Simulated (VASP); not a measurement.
Set up this calculation in VASP 6.6.1, as the native input.

```yaml
Task: single point
Functional: PBEsol
Potentials_or_basis: VASP PAW PBE potentials, release 64 (Pt, Sb)
Cutoff: 520 eV
k_mesh: 4 × 4 × 3
Occupations: tetrahedron
Spin: no spin polarisation
Dipole_correction: no
Further_INCAR_settings: ALGO = Normal; EDIFF = 1e-07; NBANDS = 23
```

The structure of SbPt lies in POSCAR:

```
SbPt
1.0
    2.1141140000      3.6486020000      0.0265680000
   -2.0484780000      3.6107070000      0.0113240000
    0.0201960000      0.0289860000      5.5001370000
Pt Sb
2 2
Direct
    0.9636853071      0.0445645301     -0.0008486770
    0.9730102400      0.9538677086      0.4958628241
    0.3439495849      0.2967438275      0.2740923763
    0.6037984351      0.8061688990      0.7650291668
```

The cell was built by a generator and needn't be a form met in nature.

The input as run:

INCAR

```
PREC     = Accurate       # precision mode
ENCUT    = 520            # plane-wave cutoff, eV
EDIFF    = 1E-7           # SCF threshold, eV
ISMEAR   = -5             # smearing method
SIGMA    = 0.1            # smearing width, eV
LREAL    = F              # projectors in reciprocal space
LASPH    = T              # aspherical terms in the spheres
NELM     = 100            # most SCF steps
ALGO     = Normal         # electronic algorithm
ISIF     = 2              # what is computed and relaxed
LWAVE    = F              # write WAVECAR
LCHARG   = T              # write CHGCAR
GGA      = PS             # functional
LELF     = T              # ELF
LVHAR    = T            
NBANDS   = 23             # bands
```

KPOINTS

```
regular mesh
0
Gamma
  4 4 3
```

Potentials or basis: VASP PAW PBE potentials, release 64 (Pt, Sb).

Launch:

```console
$ cat potpaw_PBE.64/Pt/POTCAR potpaw_PBE.64/Sb/POTCAR > POTCAR
$ mpirun -np 1 vasp_std > vasp.out
```

It gave:

| Quantity | Value |
| --- | --- |
| Pressure | 6.0 GPa |
| Largest force | 3.410 eV/Å |
| Band gap on the k mesh | none (metal or under the smearing width) |

Caveat: the k mesh is coarse (spacing up to 0.44 Å⁻¹), so the values aren't converged; the PAW data sets were made with another functional, which shifts forces and pressure a little; tetrahedron occupations give inexact forces and stress in metals.

It took 27 s on 1 thread of Intel(R) Xeon(R) 6975P-C (Granite Rapids), with other jobs on the host, peak memory 0.22 GiB.
